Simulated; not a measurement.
The calculation used an electronic-structure code, DFT PBE, scalar-relativistic, plane waves, PAW. Cutoff 420 eV, Γ-centred meshes of about 0.25 Å⁻¹ or finer for metals and 0.3 Å⁻¹ for insulators (2π included), Gaussian smearing. No spin polarisation.

These are static total energies at zero pressure.

Compare these two cells of Ge₃B₂C₃, each relaxed at this level.

1. Space group C2 (No. 5), monoclinic, a = 8.531 Å, b = 4.896 Å, c = 5.937 Å, β = 115.8°. Ge on a site of symmetry 1 is surrounded by 1 C at 2.14 Å; Ge on a site of symmetry 2 is surrounded by 3 C at 1.86–1.89 Å; B is surrounded by 3 C at 1.54–1.57 Å; around C on a site of symmetry 2 lie 2 B at 1.54 Å and 1 Ge at 1.86 Å; C on a site of symmetry 1 is surrounded by 2 B at 1.57 Å, 1 Ge at 1.89 Å and 1 Ge at 2.14 Å.

2. Space group P3m1 (No. 156), trigonal, a = 3.140 Å, c = 10.517 Å. Ge on its first site is surrounded by 4 C at 1.95–1.98 Å; Ge on its second site is surrounded by 4 C at 1.96–2.01 Å; around Ge on its third site lie 1 C at 1.96 Å and 3 B at 2.09 Å; B on its first site is surrounded by 1 B at 1.70 Å and 3 C at 1.85 Å; around C on its first site lie 3 B at 1.85 Å and 1 Ge at 2.01 Å; 3 more sites not described.

**Question.** Which would you expect to be lower, and how large is the difference?

**Answer.** Cell 1 is lower, by 286 meV/atom. Cell 1 has space group C2 (No. 5), 14.0 Å³/atom and no gap on its mesh; cell 2 has space group P3m1 (No. 156), 11.2 Å³/atom and no gap. The shortest distance is 1.54 Å (B–C) in cell 1 and 1.70 Å (B–B) in cell 2. Cell 2 holds B–B pairs (shortest 1.70 Å); in cell 1 the shortest B–B distance is 2.83 Å. The lower one is the more open, so pressure narrows the difference. Even the lower one lies +0.40 eV/atom against the reference forms of the elements (uncorrected), so neither is stable at this level. Both come from trial cells of a structure search.

With atoms moved at random, cell 1 came back. Cell 2 had no clear such test and can be a saddle point.

Wall-clock times, where recorded: PBE cell relaxation (2 runs, 8 atoms), 1.8 to 2.8 min each on one thread; PBE phonon run, 22 min on 3 threads. They ran on Intel Xeon Platinum 8488C (Sapphire Rapids). Launch command of the longest: `dft run input.yaml --threads 3 --pin off --max-ram 7680MiB --backend cpu --events-out ev --progress --plain --runs-dir out`. This isn't a like-for-like benchmark. The hosts were shared, so the times are rough. The program was a development build.
